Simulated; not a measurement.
# Energy ranking of YRu₂Rh₄ structures

The calculation used DFT PBE, scalar-relativistic, plane waves, PAW. Settings: cutoff 420 eV, Γ-centred meshes spaced at most about 0.3 Å⁻¹, and about 0.25 Å⁻¹ or finer for metals (2π included), Gaussian smearing. No spin polarisation.

The zero of energy is the elements' standard structures at the same level; no fitted shifts are applied.

Temperature and zero-point effects are left out. The comparison covers the computed candidates alone.

Invented guesses were relaxed alike, and ends that match in structure were merged. ΔE counts from the first row. Coordination counts all near atoms (those within 1.25 times the shortest distance at each site; a plus sign parts nearer from farther groups; a slash parts the counts of unlike sites). The ends were matched against large subsets of the Crystallography Open Database and the Materials Project, so a missing match doesn't prove that a structure is unreported.

```csv
#,reached from,type and space group,atoms,Å³/atom,coordination,ΔE (meV/atom),gap on mesh (eV),in databases
1,ZrV2Ga4 type (I4/mmm),I4/mmm (No. 139),7,16.0,"Y 4+8, Ru 10, Rh 9+2",0,0.00,no match
2,Li2CuF4 type (Cmmm),Cmmm (No. 65),7,16.4,"Y 8, Ru 8, Rh 10+1/11",328,0.00,no match
3,Ta2AgS4 type (P-3m1),P-3m1 (No. 164),7,15.3,"Y 12, Ru 12, Rh 12",347,0.00,no match
```

The lowest: Space group I4/mmm (No. 139), tetragonal, a = 6.625 Å, c = 5.095 Å. Around Y lie 4 Rh at 2.82 Å, 8 Rh at 3.16 Å and 8 Ru at 3.55 Å; around Ru lie 2 Ru at 2.55 Å, 8 Rh at 2.71 Å and 4 Y at 3.55 Å; around Rh lie 4 Rh at 2.64–2.72 Å, 4 Ru at 2.71 Å, 1 Y at 2.82 Å and 2 Y at 3.16 Å. Its energy over the elements is −0.19 eV/atom. It lies below the elements, which doesn't yet make it stable against other compounds or structures. An observed structure of this formula, if there is one, may be missing.

```
Y Ru Rh
1.0
    -3.31230    3.31230    2.54735
     3.31230   -3.31230    2.54735
     3.31230    3.31230   -2.54735
Y Ru Rh
1 2 4
Direct
  0.00000 0.00000 0.00000
  0.75000 0.25000 0.50000
  0.25000 0.75000 0.50000
  0.30107 0.30107 0.60214
  0.69893 0.69893 0.39786
  0.30107 0.69893 0.00000
  0.69893 0.30107 0.00000
```

The second: Space group Cmmm (No. 65), orthorhombic, a = 8.381 Å, b = 9.803 Å, c = 2.799 Å. Around Y lie 2 Y at 2.80 Å, 6 Rh at 3.00–3.14 Å and 8 Ru at 3.51 Å; Ru has 6 Rh at 2.51–2.61 Å, 2 Ru at 2.80 Å and 4 Y at 3.51 Å; Rh on a site of symmetry m2m has 4 Ru at 2.61 Å, 6 Rh at 2.73–2.80 Å and 1 Y at 3.14 Å; Rh on a site of symmetry 2mm is surrounded by 2 Ru at 2.51 Å, 6 Rh at 2.73–2.80 Å, 2 Y at 3.00 Å and 1 Rh at 3.07 Å. Counting all near atoms, the first has Y 4+8, Ru 10, Rh 9+2 and the second has Y 8, Ru 8, Rh 10+1/11. Cells relaxed within their symmetry can be saddle points. Some types were kept out of the candidates beforehand, so the set may lack a known form.
